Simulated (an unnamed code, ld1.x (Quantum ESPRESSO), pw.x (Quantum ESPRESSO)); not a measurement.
## Equation-of-state test of one TM potential (Bi (Z = 83))

* Element: Bi
* Generator: ld1.x (Quantum ESPRESSO) 7.5
* Type: norm-conserving Troullier–Martins (Kleinman–Bylander form)
* Functional: PBE
* Relativity: scalar-relativistic
* Frozen core: [Xe] 4f14
* Valence charge: 15
* Reference configuration: 5d10 6s2 6p3
* Partial waves: 6p (bound): rc 2.10 bohr; 5d (bound): rc 1.65 bohr; 5f channel at 0.1 Ry: rc 1.80 bohr; 6s (bound): rc 1.80 bohr
* Local potential: the s channel
* Core correction: Bessel-smoothed model core inside 1.35 bohr

Crystal test: bcc Bi in pw.x 7.5, no spin, 12³ k-points, Fermi–Dirac smearing 0.01 Ry, cutoffs 120/480 Ry. The reference is all-electron LAPW (unnamed code) with the same functional, mesh and smearing; V0 and B0 come from Birch–Murnaghan fits to the pressures at five volumes. Errors are pseudo minus all-electron; Δ is the rms difference of the E(V) curves that follow from these fits, minima aligned, over ±6 % about the mean V0. Mesh and smearing are coarse, so the numbers serve the comparison and aren't converged zero-temperature values; the lattice is a test structure that the element need not adopt.

All-electron: a0 = 3.981 Å (V0 = 31.56 Å³/atom), B0 = 51.3 GPa.

How far does the potential miss the all-electron equation of state?

mean pressure error (GPa): +0.31; a0 (Å): 3.989; a0 error (%): +0.20; B0 error (%): -0.3; Δ (meV/atom): 2.1.

| V (Å³/atom) | P all-electron (GPa) | P pseudo (GPa) |
| --- | --- | --- |
| 30.091 | 2.73 | 3.11 |
| 30.883 | 1.16 | 1.50 |
| 31.675 | -0.19 | 0.11 |
| 32.467 | -1.36 | -1.09 |
| 33.259 | -2.38 | -2.13 |

At the middle volume, how do free energy and pressure move when the wave cutoff is lowered (ecutrho kept at four times it)?

```tsv
cutoff (Ry)	shift of F (meV/atom)	shift of P (GPa)
54	+227.6	-10.19
72	+29.9	-0.02
96	+8.1	-0.20
```

The 8 pw.x runs together took about 14 min on one core of a shared server CPU.
